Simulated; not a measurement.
The base level is the program, DFT PBE, scalar-relativistic, plane waves, PAW. All cells share a 420 eV cutoff and Γ-centred k meshes spaced about 0.3 Å⁻¹ or finer (0.25 for metals, 2π included). No spin polarisation.

Structures of Ta5AlB2, relaxed with PBE:

#1.

Space group P4/mmm (No. 123). a = 3.819 Å, b = 3.819 Å, c = 8.206 Å, α = 90.00°, β = 90.00°, γ = 90.00°
| atom | site | symmetry | x | y | z |
| --- | --- | --- | --- | --- | --- |
| Ta | 4i | 2mm. | 0.0000 | 0.5000 | 0.2377 |
| Ta | 1d | 4/mmm | 0.5000 | 0.5000 | 0.5000 |
| Al | 1c | 4/mmm | 0.5000 | 0.5000 | 0.0000 |
| B | 1b | 4/mmm | 0.0000 | 0.0000 | 0.5000 |
| B | 1a | 4/mmm | 0.0000 | 0.0000 | 0.0000 |

#2.

Space group P4/mmm (No. 123). a = 5.807 Å, b = 5.807 Å, c = 3.534 Å, α = 90.00°, β = 90.00°, γ = 90.00°
| atom | site | symmetry | x | y | z |
| --- | --- | --- | --- | --- | --- |
| Ta | 4k | m.2m | 0.2542 | 0.2542 | 0.5000 |
| Ta | 1a | 4/mmm | 0.0000 | 0.0000 | 0.0000 |
| Al | 1c | 4/mmm | 0.5000 | 0.5000 | 0.0000 |
| B | 2f | mmm. | 0.5000 | 0.0000 | 0.0000 |

#3.

Space group I4/mmm (No. 139). a = 4.337 Å, b = 4.337 Å, c = 12.557 Å, α = 90.00°, β = 90.00°, γ = 90.00°
| atom | site | symmetry | x | y | z |
| --- | --- | --- | --- | --- | --- |
| Ta | 8g | 2mm. | 0.0000 | 0.5000 | 0.1470 |
| Ta | 2a | 4/mmm | 0.0000 | 0.0000 | 0.0000 |
| Al | 2b | 4/mmm | 0.5000 | 0.5000 | 0.0000 |
| B | 4e | 4mm | 0.0000 | 0.0000 | 0.2379 |

With PBE the energies per atom relative to #1 are: #2 −19 meV, #3 −294 meV.

Q: Does r2SCAN, as single points on these cells at 500 eV, keep the order?

A: The order stays #3 < #2 < #1.

```json
{"cell": "#1", "group": "P4/mmm", "coarse PBE screen (meV/atom, to 10)": "0", "PBE, fine mesh (meV/atom)": "0", "r2SCAN at the PBE cell (meV/atom)": "0", "r2SCAN pressure (GPa)": "-2.7", "gap PBE (eV)": "0.00", "gap r2SCAN (eV)": "0.00"}
{"cell": "#2", "group": "P4/mmm", "coarse PBE screen (meV/atom, to 10)": "-40", "PBE, fine mesh (meV/atom)": "-19", "r2SCAN at the PBE cell (meV/atom)": "-15", "r2SCAN pressure (GPa)": "-2.8", "gap PBE (eV)": "0.00", "gap r2SCAN (eV)": "0.00"}
{"cell": "#3", "group": "I4/mmm", "coarse PBE screen (meV/atom, to 10)": "-300", "PBE, fine mesh (meV/atom)": "-294", "r2SCAN at the PBE cell (meV/atom)": "-288", "r2SCAN pressure (GPa)": "-2.9", "gap PBE (eV)": "0.00", "gap r2SCAN (eV)": "0.00"}
```

Energies count from #1, gaps are read on the mesh, and pressure is positive in compression.

The k mesh leaves some 4 meV/atom of noise in the energy of each metallic cell. These runs have no spin–orbit coupling, which can matter for Ta. With atoms moved at random, #3 came back. #1 and #2 had no clear such test and can be saddle points.

Wall times, where recorded: r2SCAN single point (3 runs, 8 atoms), 16 to 30 s each on one thread; PBE cell relaxation (3 runs, 8 atoms), 46 s to 1.7 min each on one thread; PBE phonon run, 23 min on 3 threads. They ran on Intel Xeon 6975P-C (Granite Rapids). Launch command of the longest: `dft run input.yaml --threads 3 --pin off --max-ram 7680MiB --backend cpu --events-out ev --progress --plain --runs-dir out`. The times give a sense of scale, and aren't a controlled comparison. The hosts were shared, and the program was a development build.
